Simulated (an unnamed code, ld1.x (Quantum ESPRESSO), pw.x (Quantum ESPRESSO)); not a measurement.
**Equation-of-state test of one TM potential (ruthenium)**

Ru, norm-conserving Troullier–Martins (Kleinman–Bylander form), made with ld1.x (Quantum ESPRESSO) 7.5 (PBE, scalar-relativistic). Core [Kr], reference 4d6.5 5s0 5p0 (charge +1.5). Waves: 5p (bound, empty): rc 2.90 bohr; 4d (bound): rc 1.95 bohr; 5s (bound, empty): rc 2.35 bohr. Local part: the s channel. Core correction: Bessel-smoothed model core inside 1.95 bohr.

Atomic tests: cutoffs needed: 45 Ry and 55 Ry (the cutoffs (Ry, on a coarse ladder) from which the occupation-weighted sum of valence levels, in a spherical-Bessel basis at the reference potential, stays within 10 and 1 mRy of its value at 400 Ry); ghost test: no extra level below or beside the all-electron valence levels (p, d, s, f tested) (spherical-Bessel basis up to 400 Ry, 20 bohr box); largest excitation error: -1493 meV (all-electron minus pseudo) for 4d4 5s0 5p0, out of 7 test configurations.

Crystal test: fcc Ru in pw.x 7.5, no spin, 15³ k-points, Fermi–Dirac smearing 0.01 Ry, cutoffs 70/280 Ry. The reference is all-electron LAPW (unnamed code) with the same functional, mesh and smearing; V0 and B0 come from Birch–Murnaghan fits to the pressures at five volumes. Errors are pseudo minus all-electron; Δ is the rms difference of the E(V) curves that follow from these fits, minima aligned, over ±6 % about the mean V0. Mesh and smearing are coarse, so the numbers serve the comparison and aren't converged zero-temperature values; the lattice is a test structure that the element need not adopt.

| V (Å³/atom) | P all-electron (GPa) | P pseudo (GPa) |
| --- | --- | --- |
| 13.123 | 18.67 | 40.69 |
| 13.469 | 9.10 | 28.94 |
| 13.814 | 0.83 | 18.76 |
| 14.159 | -6.32 | 9.92 |
| 14.505 | -12.49 | 2.25 |

All-electron: a0 = 3.812 Å (V0 = 13.85 Å³/atom), B0 = 303.1 GPa.

Pseudopotential: mean pressure error (GPa): +18.15. The pressure does not cross zero within the volumes sampled, so no fit is given. The largest radius (2.90 bohr) exceeds half the bond length (2.54 bohr), so the spheres overlap, which is one possible source of error among others. This is a poor potential for the solid.

**Question.** At the middle volume, how do free energy and pressure move when the wave cutoff is lowered (ecutrho kept at four times it)?

**Answer.**

| cutoff (Ry) | shift of F (meV/atom) | shift of P (GPa) |
| --- | --- | --- |
| 32 | +2602.7 | -140.42 |
| 42 | +238.0 | -21.53 |
| 56 | +3.0 | +0.14 |

Input at the middle volume:

```
&control
  calculation='scf', prefix='x', pseudo_dir='./', outdir='./tmp', tstress=.true., disk_io='low'
/
&system
  ibrav=0, nat=1, ntyp=1, ecutwfc=70, ecutrho=280, nbnd=11,
  occupations='smearing', smearing='fd', degauss=0.01
/
&electrons
  conv_thr=1e-09, mixing_beta=0.4, electron_maxstep=70
/
ATOMIC_SPECIES
Ru 1.0 Ru.UPF
CELL_PARAMETERS angstrom
  0.00000000 1.90442183 1.90442183
  1.90442183 0.00000000 1.90442183
  1.90442183 1.90442183 0.00000000
ATOMIC_POSITIONS crystal
Ru 0.0000 0.0000 0.0000
K_POINTS automatic
15 15 15 0 0 0
```

```bash
pw.x < Ru.scf.in > Ru.scf.out
```

Lines of the output:

```
Message from routine setup:
     using ibrav=0 with symmetry is DISCOURAGED, use correct ibrav instead
     lattice parameter (alat)  =       5.0895  a.u.
     unit-cell volume          =      93.2215 (a.u.)^3
     number of electrons       =         8.00
     number of Kohn-Sham states=           11
     kinetic-energy cutoff     =      70.0000  Ry
     charge density cutoff     =     280.0000  Ry
     scf convergence threshold =      1.0E-09
     Exchange-correlation= PBE
     number of k points=   120  Fermi-Dirac smearing, width (Ry)=  0.0100
     iteration #  1     ecut=    70.00 Ry     beta= 0.40
     total energy              =     -41.20450026 Ry
     estimated scf accuracy    <       1.50652536 Ry
     iteration #  2     ecut=    70.00 Ry     beta= 0.40
     total energy              =     -41.27168893 Ry
     estimated scf accuracy    <       0.11516942 Ry
     iteration #  3     ecut=    70.00 Ry     beta= 0.40
     total energy              =     -41.29758501 Ry
     estimated scf accuracy    <       0.00143436 Ry
     iteration #  4     ecut=    70.00 Ry     beta= 0.40
     total energy              =     -41.29804252 Ry
     estimated scf accuracy    <       0.00094094 Ry
     iteration #  5     ecut=    70.00 Ry     beta= 0.40
     total energy              =     -41.29819999 Ry
     estimated scf accuracy    <       0.00000212 Ry
     iteration #  6     ecut=    70.00 Ry     beta= 0.40
     total energy              =     -41.29820127 Ry
     estimated scf accuracy    <       0.00000065 Ry
     iteration #  7     ecut=    70.00 Ry     beta= 0.40
     total energy              =     -41.29820119 Ry
     estimated scf accuracy    <       0.00000017 Ry
     iteration #  8     ecut=    70.00 Ry     beta= 0.40
     total energy              =     -41.29820123 Ry
     estimated scf accuracy    <          1.1E-09 Ry
     iteration #  9     ecut=    70.00 Ry     beta= 0.40
     the Fermi energy is    16.4544 ev
!    total energy              =     -41.29820123 Ry
     estimated scf accuracy    <          1.3E-11 Ry
     smearing contrib. (-TS)   =      -0.00472579 Ry
     The total energy is F=E-TS. E is the sum of the following terms:
     one-electron contribution =      14.25690487 Ry
     hartree contribution      =       2.09244251 Ry
     xc contribution           =     -16.87530819 Ry
     ewald contribution        =     -40.76751462 Ry
     convergence has been achieved in   9 iterations
          total   stress  (Ry/bohr**3)                   (kbar)     P=      187.61
```

The run at the middle volume (120 k-points, 9 iterations) took about 17 s on one core of a shared host (Neoverse-V1, 32 threads, 247 GiB, load 22).
